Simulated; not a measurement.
Input

```yaml
crystal:
  lattice:
    - [3.0912099286, 0.0, 0.0]
    - [0.0, 3.0912099286, 0.0]
    - [0.0, 0.0, 3.0912099286]
  atoms:
    - { symbol: Mg, position: [0.0, 0.0, 0.0] }
hamiltonian:
  xc: blyp
  pseudopotentials:
    kind: paw
    paw:
      Mg: "pseudopotentials/Mg.paw"
basis:
  ecutwfc: 420
  fft_grid_basis: typed
kpoints:
  mp_grid: { grid: [17, 17, 17], shift: [0, 0, 0] }
magnetization:
  spin_polarized: false
scf:
  occupations: { method: fermi_dirac, width: 0.1 }
output:
  write_density: true
  write_potential: true
  elf: true
  volumetric_format: npy
```

and its output:

```
Engine: dft, x86_64-unknown-linux-gnu
Pseudopotentials: kind: paw
Pseudopotential: Mg, paw, valence charge 10, recommended cutoff 420 eV (normal) 
Functional definition: BLYP
  parameter beta = 0.0042
  parameter a = 0.04918
  parameter b = 0.132
  parameter c = 0.2533
  parameter d = 0.349
  exchange = b88_x(beta = beta)
  correlation = lyp_c(a = a, b = b, c = c, d = d)
Crystal: 1 atoms, lattice volume = 29.538 Å³
Basis set: ecut = 420 eV, 587 PW (Γ), exchange–correlation on 48×48×48 points (8 copies of the dense FFT grid, shifted against one another)
Bands: 9, of which v1, the nominal top of the filled ones, is band 5 counted from 1 (4 counted from 0)
Symmetry: 48 space group operations
Space group: Pm-3m (ITA 221), of the structure as read, at distance tolerance 3.1e-5 Å
k-points: 165 of 4913
Non-local potential: Mg, projectors of the file, l = 0: 3, l = 1: 2, l = 2: 1
PAW form: soft (Blöchl's): semilocal exchange-correlation on the pseudo side does not see the compensation charge
PAW frozen core: Mg, regenerated for the run's functional, and the local potential with it (the file was generated under x = pbe(κ = 0.804, μ = 0.2195149727645171), c = pbe(β = 0.06672455060314922))
PAW one-centre angular grid: Mg, 110 points (default); XC on 64 Gauss nodes
Initial density: superposition of atomic densities (neutral atoms: chi_scale 0, normalization atom), corrected by the library's trained network
Initial wavefunctions: pseudopotential atomic-orbital guess
Functional: x = b88, c = lyp
SCF iter   1: F=—  HF=-1926.497149 eV  |F-HF|=—  |Δ(HF+E_count)|=         —  Δρ=4.09e-3  dr2=9.15e-3  ethr=1.77e-3  ⟨swp⟩=5.9  Hψ=10819  notcnv=0
SCF iter   2: F=—  HF=-1926.497109 eV  |F-HF|=—  |Δ(HF+E_count)|=   4.04e-5  Δρ=2.99e-3  dr2=5.21e-3  ethr=9.15e-5  ⟨swp⟩=1.0  Hψ=2811  notcnv=0
SCF iter   3: F=—  HF=-1926.497138 eV  |F-HF|=—  |Δ(HF+E_count)|=   2.94e-5  Δρ=1.00e-3  dr2=6.02e-4  ethr=5.21e-5  ⟨swp⟩=1.0  Hψ=1483  notcnv=0
SCF iter   4: F=—  HF=-1926.497243 eV  |F-HF|=—  |Δ(HF+E_count)|=   1.04e-4  Δρ=4.22e-5  dr2=2.85e-7  ethr=6.02e-6  ⟨swp⟩=1.9  Hψ=1650  notcnv=0
SCF iter   5: F=—  HF=-1926.497239 eV  |F-HF|=—  |Δ(HF+E_count)|=   3.51e-6  Δρ=7.66e-6  dr2=1.55e-8  ethr=2.85e-9  ⟨swp⟩=2.0  Hψ=2346  notcnv=0
SCF iter   6: F=-1926.497239 eV  HF=-1926.497239 eV  |F-HF|=2.08e-9  |Δ(HF+E_count)|=   1.10e-8  Δρ=2.16e-6  dr2=9.37e-10  ethr=1.55e-10  ⟨swp⟩=2.0  Hψ=6752  notcnv=0
SCF 1 converged in 6 iterations: F = -1926.497239 eV  dr2 = 9.37e-10
SCF converged after 6 iterations
Free energy (F): -1926.497239 eV
Harris-Foulkes:  -1926.497239 eV  (|F-HF|=2.08e-9)
Internal energy: -1926.479183 eV  (E = F + TS)
E sigma→0 (E₀):  -1926.488211 eV
Entropy (-TS):   -0.018056 eV (-18.056 meV/atom)
Fermi energy:    4.142632 eV
--- Per-component energies (eV) ---
  E_band       = -376.044133
  E_kinetic    = 74.133511
  E_local      = -1738.838278  (includes V_loc(G=0)·N_el)
  E_nonlocal   = 92.773645
  E_hartree    = 630.257444
  E_xc         = -26.969286
  E_vxc        = -34.843359  (∫ρ·V_xc dr)
  E_paw        = -296.995639  (= ΣΔE_a)
  E_vpaw       = -29.783593  (= ΣTr[D̂ρ^β])
  E_aug_tail   = 0.000000  (compensation charges beyond the density's cutoff)
  E_ewald      = -660.842822
  E_core_change = 0.002240  (= ΣΔE_core)
  E_smearing   = -0.018056  (= −TS)
  E_closure    = 0.000000  (closes the sum)
  Σ components = -1926.497239   (vs F -1926.497239, Δ=0.00e0)
--- Band table (eV; the first three rows and the last of 165) ---
  k-point 0: bands = ["-72.2445", "-39.1869", "-39.1869", "-39.1869", "-1.7298", "11.9750", "11.9750", "13.0775", "13.0775"]
  k-point 1: bands = ["-72.2445", "-39.1877", "-39.1869", "-39.1869", "-1.6756", "11.0517", "12.0213", "13.1228", "13.1228"]
  k-point 2: bands = ["-72.2443", "-39.1900", "-39.1867", "-39.1867", "-1.5134", "9.7124", "12.1591", "13.2589", "13.2589"]
  k-point 164: bands = ["-72.2400", "-39.2056", "-39.2056", "-39.2056", "7.7756", "8.1838", "8.1838", "10.0472", "10.0512"]
```

Command:

```sh
dft run input.yaml --threads 2 --pin off --max-ram 5120MiB --backend cpu --events-out ev --progress --plain --runs-dir out
```

On 2 threads of Intel(R) Xeon(R) Platinum 8375C CPU @ 2.90GHz (Ice Lake) (shared host) this took about 1.2 s of wall time and 2.2 s of CPU time.
